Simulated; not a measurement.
An ordered 4-atom cell of AlBSb2 on the zincblende lattice (P-4m2), relaxed with r2SCAN. Space group P-4m2 (No. 115), tetragonal; conventional cell a = 4.006 Å, c = 5.880 Å, 23.60 Å³ an atom. B is surrounded by 4 Sb at 2.37 Å; Sb is surrounded by 2 B at 2.37 Å and 2 Al at 2.61 Å; Al is surrounded by 4 Sb at 2.61 Å.

The axes x, y and z are those of this cell:
```yaml
crystal:
  lattice:
    - [4.00648, 0.00000, 0.00000]
    - [0.00000, 4.00648, 0.00000]
    - [0.00000, 0.00000, 5.88007]
  atoms:
    - { symbol: B, position: [0.00000, 0.00000, 0.00000] }
    - { symbol: Sb, position: [0.00000, 0.50000, 0.21485] }
    - { symbol: Al, position: [0.50000, 0.50000, 0.50000] }
    - { symbol: Sb, position: [0.50000, 0.00000, 0.78515] }
```

Unstrained: The HSE06 gap is direct at Γ: 0.557 eV. Meshes: HSE06 4×4×4. Strains are changes of length per length. After each strain the atoms were relaxed again with r2SCAN within the symmetry that the strain leaves, so tilts or polar shifts that break it weren't tested; points keep the names that they have in the unstrained zone. No spin polarisation and no zero-point or thermal motion; the cell was built from a prototype and may be hypothetical.

(1) Apply uniaxial +2.13 % along x, other directions held. How far does the gap move, against the unstrained cell?

(2) Apply isotropic -3.59 % on every length. How far does the gap move, against the unstrained cell?

Results:

(1) HSE06: the gap goes from 0.557 to 0.411 eV (-0.146 eV); with HSE06 the top three valence levels at Γ, grouped 2+1 from the top over 353 meV, become 1+1+1 over 374 meV.

(2) HSE06: the gap goes from 0.557 to 0.514 eV (-0.043 eV); with HSE06 the top three valence levels at Γ, grouped 2+1 from the top over 353 meV, become 2+1 over 401 meV.

Spin-orbit coupling is left out, which matters wherever the heavy atoms make up the band edges.

The meshes of the hybrids are coarse, so their gaps aren't converged to the digits shown.

The splittings at Γ are without spin-orbit coupling, which regroups them where it is of like size or larger.

Time and hardware: 6 timed runs behind this (inputs of 4 atoms) took 8 to 93 s of wall time each (median 39 s), on 2 to 4 threads (processor not recorded). For example: r2SCAN relaxation, 37 s on 2 threads; HSE06 single point (3 runs), 41 to 93 s each on 2 to 4 threads. Each time covers all that its run computed. The program was a development build.
